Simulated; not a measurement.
An ordered 4-atom cell of ZnSnP2 on the wurtzite lattice (P3m1), relaxed with r2SCAN, was run under altered settings. All numbers are computed, without spin polarisation but where a row says otherwise.

```xyz
4
Lattice="3.9888 0.0000 0.0000 -1.9944 3.4544 0.0000 0.0000 0.0000 6.5860" Properties=species:S:1:pos:R:3 pbc="T T T"
Zn    0.0000    2.3029   -0.1684
Sn    1.9944    1.1515    3.4531
P     0.0000    2.3029    2.3235
P     1.9944    1.1515    5.9173
```

The base run's other keys:
```yaml
kpoints:
  mp_grid: { grid: [6, 6, 2] }
hamiltonian:
  xc: hse06
scf:
  occupations: { method: fermi_dirac, width: 0.02 }
  n_extra_bands: 5
```

It takes 26 iterations with 1763 plane waves at 420 eV and 14 k points, and leaves a mean stress of +0.31 GPa. The gap over this mesh is 0.404 eV.

Outcomes, with energy and stress as changes against the base:
```tsv
setting	outcome	ΔF (meV/atom)	Δ mean stress (GPa)	gap on the mesh (eV)	iterations
PBE hybrid, exx coeff 0.3, omega 0.2078 1/Å	converged	–	-0.3	0.560	28
PBE hybrid, exx coeff 1.0, unscreened	converged	–	-4.3	5.938	43
basis.ecutwfc: 600	converged	-2.0	0.0	0.404	24
```
A dash marks a value that wasn't obtained or can't be compared. Stress is positive in compression. The base's mesh is coarse for a hybrid, so its own values aren't converged.

- PBE hybrid, exx coeff 0.3, omega 0.2078 1/Å. That is 30 % exact exchange, screened with ω = 0.2078 1/Å, against HSE06's 25 % screened at 0.208 1/Å. The mean stress moves by -0.3 GPa and the gap on the mesh by +0.157 eV (to 0.560). Totals of different functionals aren't comparable.
- PBE hybrid, exx coeff 1.0, unscreened. That is 100 % exact exchange, at all ranges, against HSE06's 25 % screened at 0.208 1/Å. The mean stress moves by -4.3 GPa and the gap on the mesh by +5.535 eV (to 5.938). Totals of different functionals aren't comparable.
- basis.ecutwfc: 600. 3021 plane waves in place of 1763. The free energy moves by -2.0 meV an atom, the mean stress by 0.0 GPa and the gap on the mesh by 0.000 eV (to 0.404). The base cutoff was converged to that degree.

Spin-orbit coupling is left out, which matters wherever the heavy atoms make up the band edges.

The stress of a hybrid is loosely converged in these runs.

The meshes of the hybrids are coarse, so their gaps aren't converged to the digits shown.

Cost: 4 timed runs behind this (inputs of 4 atoms) took 47 to 86 s of wall time each, on 4 threads (processor not recorded). Among them: HSE06 single point, 47 s. Launch command: `dft run input.yaml --threads 4 --pin off --max-ram 3686MiB --backend cpu --events-out ev --progress --plain --runs-dir out`. The program was a development build.
